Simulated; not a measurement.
An input and the part of its output that reports the observables at the nuclei.

The cell is a Materials Project structure (computed, not necessarily an observed phase), ions relaxed with PBE at fixed cell.

```yaml
crystal:
  lattice:
    - [0.0, 4.0933241557, 4.0933241557]
    - [4.0933241557, 0.0, 4.0933241557]
    - [4.0933241557, 4.0933241557, 0.0]
  atoms:
    - { symbol: Mn, position: [0.25, 0.25, 0.25], spin: 5.0 }
    - { symbol: Mn, position: [0.0, 0.0, 0.0], spin: 5.0 }
    - { symbol: Al, position: [0.625, 0.625, 0.125] }
    - { symbol: Al, position: [0.125, 0.625, 0.625] }
    - { symbol: Al, position: [0.625, 0.625, 0.625] }
    - { symbol: Al, position: [0.625, 0.125, 0.625] }
    - { symbol: O, position: [0.3907856207, 0.3907856207, 0.3907856207] }
    - { symbol: O, position: [0.8592143793, 0.4223568622, 0.8592143793] }
    - { symbol: O, position: [0.8276431378, 0.3907856207, 0.3907856207] }
    - { symbol: O, position: [0.3907856207, 0.3907856207, 0.8276431378] }
    - { symbol: O, position: [0.8592143793, 0.8592143793, 0.8592143793] }
    - { symbol: O, position: [0.3907856207, 0.8276431378, 0.3907856207] }
    - { symbol: O, position: [0.8592143793, 0.8592143793, 0.4223568622] }
    - { symbol: O, position: [0.4223568622, 0.8592143793, 0.8592143793] }
magnetization:
  spin_polarized: true
kpoints:
  mp_grid: { grid: [5, 5, 5] }
scf:
  occupations: { method: fermi_dirac, width: 0.02 }
hamiltonian:
  xc: r2scan
  pseudopotentials: { kind: paw }
output:
  forces: true
  stress: true
  populations: true
  efg:
    quadrupole_moments_barn: { Mn: 0.33, Al: 0.1466, O: -0.02558 }
    contact_densities: true
  write_density: true
  write_potential: true
  elf: true
  volumetric_format: npy
```

```sh
dft run input.yaml --threads 1 --pin off --max-ram 3072MiB --backend cpu --events-out ev --progress --plain --runs-dir out
```

Of the output, the block on the nuclei alone is shown; the set-up, the SCF iterations, energies, forces and stress are cut. One atom of each set with nearly equal values is shown.

```
--- PAW observables at the nuclei: V_zz in 10²¹ V/m², potentials from the cell's mean, atoms counted from 1 ---
  atom   1  Mn V_zz =    -0.000000   η = 0.0000   by run symmetry: forbidden   C_q = -0.0000 MHz
            electrostatic potential = -3030.810899 V   contact ρ = 87691.153627 e/Å³   contact ρ_s (e/Å³): all electrons -3.379955, valence +6.643450
  atom   3  Al V_zz =    -1.147861   η = 0.0000   by run symmetry: allowed   C_q = -4.0689 MHz
            electrostatic potential = -1230.290467 V   contact ρ = 10060.515190 e/Å³   contact ρ_s (e/Å³): all electrons +0.289981, valence +0.282288
  atom   7  O  V_zz =    -1.006944   η = 0.0000   by run symmetry: allowed   C_q = +0.6228 MHz
            electrostatic potential = -624.940131 V   contact ρ = 2149.775220 e/Å³   contact ρ_s (e/Å³): all electrons +0.442560, valence +0.535997
```

Hardware: 1 thread of Arm Neoverse V1 (aarch64; 8 cores open to the job, memory cap 3.0 GiB, no GPU), a shared host with a load of 0.5 a core. Wall time 55 s, CPU time 55 s, peak memory 0.95 GiB.

Runs of this kind can end above the lowest electronic state. The program didn't check the stability of this electronic state in full, so a lower one may lie near. With these PAW files V_zz is typically within 2 to 3 % of all-electron values, but misses above 10 % occur on Al. Measured MnAl2O4 orders antiferromagnetically, but in this run all moments are parallel, as the start or the cell imposes: fields and spin densities carried over to other atoms belong to this order alone, and gaps, moments and gradients can differ too.
